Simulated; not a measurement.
**Run, Sr₂B₄Ir₅**

input.yaml

```yaml
crystal:
  lattice:
    - [-5.716796, -0.022408, 0.002865]
    - [2.855391, 0.002838, 5.985749]
    - [2.878645, 5.184367, -0.008634]
  atoms:
    - { symbol: Ir, position: [0.252992, 0.478675, 0.525002] }
    - { symbol: Ir, position: [0.762148, 0.562722, 0.515115] }
    - { symbol: Ir, position: [0.039067, 0.995793, 0.511427] }
    - { symbol: Ir, position: [0.459483, 0.999271, 0.491279] }
    - { symbol: Ir, position: [0.526622, 0.030336, 0.003823] }
    - { symbol: Sr, position: [0.157284, 0.329512, 0.988759] }
    - { symbol: Sr, position: [0.802374, 0.714943, 0.968683] }
    - { symbol: B, position: [0.493965, 0.206856, 0.70291] }
    - { symbol: B, position: [0.804635, 0.249604, 0.339535] }
    - { symbol: B, position: [0.594246, 0.754861, 0.320796] }
    - { symbol: B, position: [0.199803, 0.733418, 0.676987] }
kpoints:
  mp_grid: { grid: [4, 3, 4], shift: [0.0, 0.0, 0.5] }
magnetization:
  spin_polarized: false
scf:
  occupations: { method: fermi_dirac }
  lower_state_search: "off"
  max_iter: 200
hamiltonian:
  pseudopotentials: { kind: paw }
  xc: pbe
basis:
  ecutwfc: 420
  fft_grid_basis: typed
output:
  forces: true
  stress: true
  eigenvalues: true
  bader: true
  populations: true
  elf: true
  write_potential: true
  volumetric_format: npy
  dos:
    e_range: [-12, 8]
    de: 0.05
    projected: { site_lists: { B: [B], Ir: [Ir], Sr: [Sr] } }
checkpoint:
  read: saved_state
```

The run starts from an earlier solution of this cell. 

Excerpt of what it printed:

```
SCF iter   1: F=—  Δρ=1.10e-3  dr2=2.58e-3
SCF iter   2: F=—  Δρ=5.68e-4  dr2=8.59e-4
SCF iter   3: F=—  Δρ=9.39e-5  dr2=6.69e-5
SCF iter   4: F=—  Δρ=3.65e-5  dr2=3.97e-6
SCF iter   5: F=—  Δρ=9.13e-6  dr2=2.94e-7
SCF iter   6: F=-67389.7341 eV  Δρ=2.37e-6  dr2=1.82e-8
Free energy (F): -67389.7341 eV
Harris-Foulkes:  -67389.7341 eV  (|F-HF|=2.78e-9)
Internal energy: -67389.6046 eV  (E = F + TS)
E sigma→0 (E₀):  -67389.6693 eV
Entropy (-TS):   -0.1294 eV (-11.766 meV/atom)
Fermi energy:    14.4882 eV
--- Per-component energies (eV) ---
  E_band       = -1263.9358
  E_kinetic    = 3792.7031
  E_local      = -11008.1888  (includes V_loc(G=0)·N_el)
  E_nonlocal   = 820.8065
  E_hartree    = 4179.0949
  E_xc         = -1811.8837
  E_vxc        = -1972.7632  (∫ρ·V_xc dr)
  E_paw        = -51822.6993  (= ΣΔE_a)
  E_vpaw       = -1254.6805  (= ΣTr[D̂ρ^β])
  E_aug_tail   = 0.0003  (compensation charges beyond the density's cutoff)
  E_ewald      = -11539.4377
  E_smearing   = -0.1294  (= −TS)
--- Forces (eV/Å), atoms counted from 1 ---
  atom   1  Ir     1.0683    -1.4546     0.3896
  atom   2  Ir    -3.0635     1.0327    -7.0250
  atom   3  Ir     4.8973    -0.5149     1.7436
  atom   4  Ir    -6.0156    -1.5357    -1.0091
  atom   5  Ir     0.5572     3.2088    -2.0822
  atom   6  Sr     0.1558     0.6416    -1.1175
  atom   7  Sr    -0.7633     1.2782     0.6215
  atom   8  B      1.1312    -1.3666     4.7654
  atom   9  B     -0.1081     0.5107    -0.1312
  atom  10  B      3.4283    -1.9140     3.2715
  atom  11  B     -1.2876     0.1137     0.5735
--- Stress (GPa, compression-positive) ---
        2.6390      -1.4587       0.8045
       -1.4587       1.6443      -3.2346
        0.8045      -3.2346      -2.8223
  P = ⅓ Tr σ = 0.4870 GPa (4.870 kbar)
--- Löwdin populations: 11 sites ---
  site symbol       q [e]
     0     Ir     16.8092
     1     Ir     16.6513
     2     Ir     16.5654
     3     Ir     16.6369
     4     Ir     16.6269
     5     Sr      8.4504
     6     Sr      8.4709
     7      B      3.8863
     8      B      3.8897
     9      B      3.9106
    10      B      3.9449
  spilling = 0.0099 (of n_electrons = 117.0000)
--- Bader charges: 11 sites ---
  site symbol  charge [e]  shift [e]
     0     Ir     -0.6072     0.0020
     1     Ir     -1.1358     0.0020
     2     Ir     -0.3375     0.0037
     3     Ir     -0.5776     0.0033
     4     Ir     -0.7952     0.0047
     5     Sr      1.3725     0.0000
     6     Sr      1.3632     0.0000
     7      B      0.3702     0.0068
     8      B     -0.0583     0.0029
     9      B      0.4056     0.0008
    10      B      0.0002     0.0051
```

Origin: a cell with some sites substituted, so it need not be a known compound. Caveats: the k mesh is coarse if the cell is a metal; atoms or cell far from equilibrium.

Cost: the run behind this (11 atoms in its input) took 84 s of wall time on 2 threads (processor not recorded). The program was a development build.
